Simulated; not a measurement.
## Structure optimisation: platinum, simple cubic

All numbers below come from an electronic-structure code, DFT, r2SCAN, plane waves (500 eV) with PAW, scalar-relativistic. (PAW data from PBE, frozen cores regenerated.)

k-point mesh 12×12×12, Fermi-Dirac smearing 0.1 eV, no spin polarisation. Cell and atoms relax.

Starting structure:

```yaml
crystal:
  lattice:
    - [2.5356188197, 0.0, 0.0]
    - [0.0, 2.5356188197, 0.0]
    - [0.0, 0.0, 2.5356188197]
  atoms:
    - { symbol: Pt, position: [0.0, 0.0, 0.0] }
hamiltonian:
  xc: r2scan
  pseudopotentials:
    kind: paw
    paw:
      Pt: "pseudopotentials/Pt.paw"
basis:
  ecutwfc: 500
  fft_grid_basis: typed
kpoints:
  mp_grid: { grid: [12, 12, 12], shift: [0, 0, 0] }
magnetization:
  spin_polarized: false
scf:
  occupations: { method: fermi_dirac, width: 0.1 }
relax:
  max_steps: 60
  f_tol: 0.01
  cell: {}
```

Task: The pressure at the start is 20.4 GPa. By how much does the volume change?

Result: From 16.30 to 17.66 Å³ per atom, 8.3 %. The final cell has a = 2.604 Å.

Task: How much energy does the relaxation gain?

Result: 79.6 meV per atom.

Timing: the r2SCAN relaxation behind this needed 23 s of wall time on one thread of Intel Xeon Platinum 8259CL (Skylake/Cascade Lake). Launch command: `dft run input.yaml --threads 1 --pin off --max-ram 3584MiB --backend cpu --events-out ev --progress --plain --runs-dir out`. The host was shared with other jobs. The program was a development build.
